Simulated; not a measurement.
input.yaml

```yaml
crystal:
  lattice:
    - [4.7480039588, 0.0, 0.0]
    - [-2.3740019794, 4.1118920456, 0.0]
    - [0.0, 0.0, 2.6355339881]
  atoms:
    - { symbol: W, position: [1.0, 0.0, 0.0] }
    - { symbol: W, position: [0.3333333333, 0.6666666667, 0.5] }
    - { symbol: W, position: [0.6666666667, 0.3333333333, 0.5] }
hamiltonian:
  xc: blyp
  pseudopotentials:
    kind: paw
    paw:
      W: "pseudopotentials/W.paw"
basis:
  ecutwfc: 420
  fft_grid_basis: typed
kpoints:
  mp_grid: { grid: [10, 10, 16], shift: [0, 0, 0] }
magnetization:
  spin_polarized: false
scf:
  occupations: { method: fermi_dirac, width: 0.1 }
```

and its output:

```
Engine: dft, x86_64-unknown-linux-gnu
Pseudopotentials: kind: paw
Pseudopotential: W, paw, valence charge 14, recommended cutoff 420 eV (normal) 
Functional definition: BLYP
  parameter beta = 0.0042
  parameter a = 0.04918
  parameter b = 0.132
  parameter c = 0.2533
  parameter d = 0.349
  exchange = b88_x(beta = beta)
  correlation = lyp_c(a = a, b = b, c = c, d = d)
Crystal: 3 atoms, lattice volume = 51.454 Å³
Basis set: ecut = 420 eV, 1011 PW (Γ), exchange–correlation on 64×64×36 points (8 copies of the dense FFT grid, shifted against one another)
Bands: 26, of which v1, the nominal top of the filled ones, is band 21 counted from 1 (20 counted from 0)
Symmetry: 24 space group operations
Space group: P6/mmm (ITA 191), of the structure as read, at distance tolerance 3.7e-5 Å
k-points: 126 of 1600
Non-local potential: W, projectors of the file, l = 0: 3, l = 1: 2, l = 2: 2, l = 3: 1
PAW form: soft (Blöchl's): semilocal exchange-correlation on the pseudo side does not see the compensation charge
PAW frozen core: W, regenerated for the run's functional, and the local potential with it (the file was generated under x = pbe(κ = 0.804, μ = 0.2195149727645171), c = pbe(β = 0.06672455060314922))
PAW one-centre angular grid: W, 590 points (default); XC on 64 Gauss nodes
Initial density: superposition of atomic densities (neutral atoms: chi_scale 0, normalization atom), corrected by the library's trained network
Initial wavefunctions: pseudopotential atomic-orbital guess
Functional: x = b88, c = lyp
SCF iter   1: F=—  HF=-31225.397911 eV  |F-HF|=—  |Δ(HF+E_count)|=         —  Δρ=1.50e-2  dr2=1.25e-1  ethr=1.77e-3  ⟨swp⟩=5.0  Hψ=13254  notcnv=0
SCF iter   2: F=—  HF=-31225.377743 eV  |F-HF|=—  |Δ(HF+E_count)|=   2.02e-2  Δρ=9.38e-3  dr2=5.37e-2  ethr=2.98e-4  ⟨swp⟩=1.0  Hψ=4285  notcnv=0
SCF iter   3: F=—  HF=-31225.366577 eV  |F-HF|=—  |Δ(HF+E_count)|=   1.12e-2  Δρ=7.79e-4  dr2=2.26e-4  ethr=1.28e-4  ⟨swp⟩=2.0  Hψ=4875  notcnv=0
SCF iter   4: F=—  HF=-31225.366582 eV  |F-HF|=—  |Δ(HF+E_count)|=   5.01e-6  Δρ=2.15e-4  dr2=2.02e-5  ethr=5.39e-7  ⟨swp⟩=2.1  Hψ=5270  notcnv=0
SCF iter   5: F=—  HF=-31225.366581 eV  |F-HF|=—  |Δ(HF+E_count)|=   1.24e-6  Δρ=5.02e-5  dr2=1.06e-6  ethr=4.80e-8  ⟨swp⟩=2.9  Hψ=6427  notcnv=0
SCF iter   6: F=-31225.366581 eV  HF=-31225.366581 eV  |F-HF|=1.06e-8  |Δ(HF+E_count)|=   1.33e-7  Δρ=1.16e-5  dr2=6.34e-8  ethr=2.38e-10  ⟨swp⟩=3.0  Hψ=7563  notcnv=0
SCF 1 converged in 6 iterations: F = -31225.366581 eV  dr2 = 6.34e-8
SCF converged after 6 iterations
Free energy (F): -31225.366581 eV
Harris-Foulkes:  -31225.366581 eV  (|F-HF|=1.06e-8)
Internal energy: -31225.244650 eV  (E = F + TS)
E sigma→0 (E₀):  -31225.305615 eV
Entropy (-TS):   -0.121932 eV (-40.644 meV/atom)
Fermi energy:    20.965692 eV
--- Per-component energies (eV) ---
  E_band       = -298.799062
  E_kinetic    = 1346.132307
  E_local      = -1997.086417  (includes V_loc(G=0)·N_el)
  E_nonlocal   = 3.757614
  E_hartree    = 710.139578
  E_xc         = -786.480298
  E_vxc        = -698.006017  (∫ρ·V_xc dr)
  E_paw        = -25772.088026  (= ΣΔE_a)
  E_vpaw       = -373.879841  (= ΣTr[D̂ρ^β])
  E_aug_tail   = -0.000166  (compensation charges beyond the density's cutoff)
  E_ewald      = -4730.189263
  E_core_change = 0.570020  (= ΣΔE_core)
  E_smearing   = -0.121932  (= −TS)
  E_closure    = 0.000000  (closes the sum)
  Σ components = -31225.366581   (vs F -31225.366581, Δ=0.00e0)
```

Launched by

```sh
dft run input.yaml --threads 2 --pin off --max-ram 5120MiB --backend cpu --events-out ev --progress --plain --runs-dir out
```

On 2 threads of AMD EPYC 7R43 64-Core Processor (Zen 3) (shared host) this took about 7.2 s of wall time and 13 s of CPU time.
